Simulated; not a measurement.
Computed with DFT PBE, scalar-relativistic, plane waves, PAW. Cutoff 420 eV, Γ-centred meshes of about 0.25 Å⁻¹ or finer for metals and 0.3 Å⁻¹ for insulators (2π included), Gaussian smearing. No spin polarisation.

Temperature and zero-point effects are left out.

Two forms of Cd4TeO3 were relaxed alike.

A.

```cif
data_structure
_symmetry_space_group_name_H-M 'P3m1'
_symmetry_Int_Tables_number 156
_cell_length_a 3.8276
_cell_length_b 3.8276
_cell_length_c 12.9325
_cell_angle_alpha 90.000
_cell_angle_beta 90.000
_cell_angle_gamma 120.000
_cell_volume 164.09
loop_
_atom_site_label
_atom_site_type_symbol
_atom_site_symmetry_multiplicity
_atom_site_Wyckoff_symbol
_atom_site_fract_x
_atom_site_fract_y
_atom_site_fract_z
_atom_site_occupancy
Cd1 Cd 1 b 0.33333 0.66667 0.46021 1
Cd2 Cd 1 b 0.33333 0.66667 0.88321 1
Cd3 Cd 1 a 0.00000 0.00000 0.66925 1
Cd4 Cd 1 a 0.00000 0.00000 0.25160 1
Te1 Te 1 a 0.00000 0.00000 0.01783 1
O1 O 1 b 0.33333 0.66667 0.28522 1
O2 O 1 b 0.33333 0.66667 0.71601 1
O3 O 1 a 0.00000 0.00000 0.49668 1
```

B.

```cif
data_structure
_symmetry_space_group_name_H-M 'Pmm2'
_symmetry_Int_Tables_number 25
_cell_length_a 3.3051
_cell_length_b 6.1134
_cell_length_c 7.7349
_cell_angle_alpha 90.000
_cell_angle_beta 90.000
_cell_angle_gamma 90.000
_cell_volume 156.29
loop_
_atom_site_label
_atom_site_type_symbol
_atom_site_symmetry_multiplicity
_atom_site_Wyckoff_symbol
_atom_site_fract_x
_atom_site_fract_y
_atom_site_fract_z
_atom_site_occupancy
Cd1 Cd 2 g 0.00000 0.25180 0.11361 1
Cd2 Cd 2 h 0.50000 0.25008 0.48070 1
Te1 Te 1 c 0.50000 0.00000 0.82691 1
O1 O 1 a 0.00000 0.00000 0.33851 1
O2 O 1 b 0.00000 0.50000 0.50141 1
O3 O 1 d 0.50000 0.50000 0.14456 1
```

Question: Which form is favoured at zero pressure, and by what margin per atom?

Answer: A is lower, by 116 meV/atom. A has space group P3m1 (No. 156), 20.5 Å³/atom and no gap on its mesh; B has space group Pmm2 (No. 25), 19.5 Å³/atom and no gap. Counting O or Te atoms around Cd (for each partner element, those within 1.25 times its shortest distance or 1.15 times the sum of covalent radii, where it is the nearest in units of that sum or under 1.3), A has Cd 4 and B has Cd 5. The lower one is the more open, so pressure narrows the difference. In A, Cd on its first site is surrounded by 4 O at 2.26 Å; Te has 3 Cd at 2.81 Å and 1 Cd at 3.02 Å; O on its first site is surrounded by 4 Cd at 2.25–2.26 Å; 5 more sites not described. In B, Cd on its first site has 3 O at 2.26–2.32 Å, 2 Cd at 3.03–3.08 Å and 2 Te at 3.17 Å; Te is surrounded by 6 Cd at 3.08–3.17 Å and 2 Te at 3.31 Å; around O on its first site lie 2 Cd at 2.32 Å and 4 Cd at 2.51 Å; 3 more sites not described. Both come from trial cells of a structure search, whose lowest cell (I-42m, 20.2 Å³/atom) lies 25 meV/atom below the lower of the two.

These runs have no spin–orbit coupling, which can matter for Te. The zero gap of P3m1 may come from the functional, which often closes small gaps. Cells relaxed within their symmetry can be saddle points. Some types were kept out of the candidates beforehand, so the set may lack a known form.

Time and hardware: 3 of the runs behind this (PBE cell relaxation; inputs of 8 atoms) took 4 to 6.1 min of wall time each, on one thread of Intel Xeon 6975P-C (Granite Rapids). Launch command: `dft run input.yaml --threads 1 --pin off --max-ram 2560MiB --backend cpu --events-out ev --progress --plain --runs-dir out`. The hosts were shared with other jobs. The program was a development build.
